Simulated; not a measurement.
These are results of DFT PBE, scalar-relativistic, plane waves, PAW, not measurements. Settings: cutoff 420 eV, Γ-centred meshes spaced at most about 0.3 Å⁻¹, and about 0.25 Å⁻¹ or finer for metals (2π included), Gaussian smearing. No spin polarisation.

Each guess is relaxed in cell and atoms at zero pressure, on a coarse mesh first where it starts far from rest and then on a converged one. The steps can't lower the symmetry of the start, but it can rise. Energies are static (0 K, no zero-point motion).

Two unrelaxed guesses for Al5As:

A.

```xyz
6
Lattice="0.0000 3.5170 3.5170 3.5170 0.0000 3.5170 3.5170 3.5170 0.0000" Properties=species:S:1:pos:R:3 pbc="T T T"
Al    4.3962    4.3962    2.6377
Al    4.3962    2.6377    4.3962
Al    2.6377    4.3962    4.3962
Al    2.6377    2.6377    2.6377
Al    5.2755    5.2755    5.2755
As    0.0000    0.0000    0.0000
```

B.

```xyz
6
Lattice="5.1329 0.0000 0.0000 -2.5665 4.4452 0.0000 0.0000 0.0000 4.0634" Properties=species:S:1:pos:R:3 pbc="T T T"
Al    2.5665    0.0000    2.0317
Al    1.2832    2.2226    2.0317
Al   -1.2832    2.2226    2.0317
Al    0.0000    2.9635    0.0000
Al    2.5665    1.4817    0.0000
As    0.0000    0.0000    0.0000
```

Problem. Where do they end, and which end is lower?

Solution. A ends lower, by 50 meV/atom. A: F-43m at 14.5 Å³/atom → F-43m at 17.8 Å³/atom; B: P6/mmm at 15.5 Å³/atom → P6/mmm (CaCu5 type) at 18.8 Å³/atom. Counting Al atoms around As (those within 1.25 times the shortest such distance or 1.15 times the sum of covalent radii, 1.27 where that leaves under three; a plus sign parts nearer from farther groups; the shortest distance is added where it exceeds 1.18 times the sum of covalent radii), the end of A has As 16 from 3.1 Å and the end of B has As 6+12 from 3.1 Å. End of A. Conventional cell: a = 7.536 Å. Al on a site of symmetry 3m is surrounded by 6 Al at 2.65–2.67 Å, 3 Al at 3.12 Å and 3 As at 3.13 Å; Al on a site of symmetry -43m is surrounded by 12 Al at 3.12 Å and 4 As at 3.26 Å; around As lie 16 Al at 3.13–3.26 Å. End of B. Conventional cell: a = 5.335 Å, c = 4.585 Å. Al on a site of symmetry mmm has 8 Al at 2.67–2.76 Å and 4 As at 3.52 Å; around Al on a site of symmetry -6m2 lie 6 Al at 2.76 Å, 3 As at 3.08 Å and 3 Al at 3.08 Å; As has 6 Al at 3.08 Å and 12 Al at 3.52 Å.

Ends held by symmetry can be saddle points. Neither end is the lowest form computed: that has space group Pmm2 (No. 25) and lies 264 meV/atom below the better end. Even the lowest of the cells shown lies +0.24 eV/atom against the elements. Some structure types and database cells were kept out of the candidates from the start, so a known form may be missing.
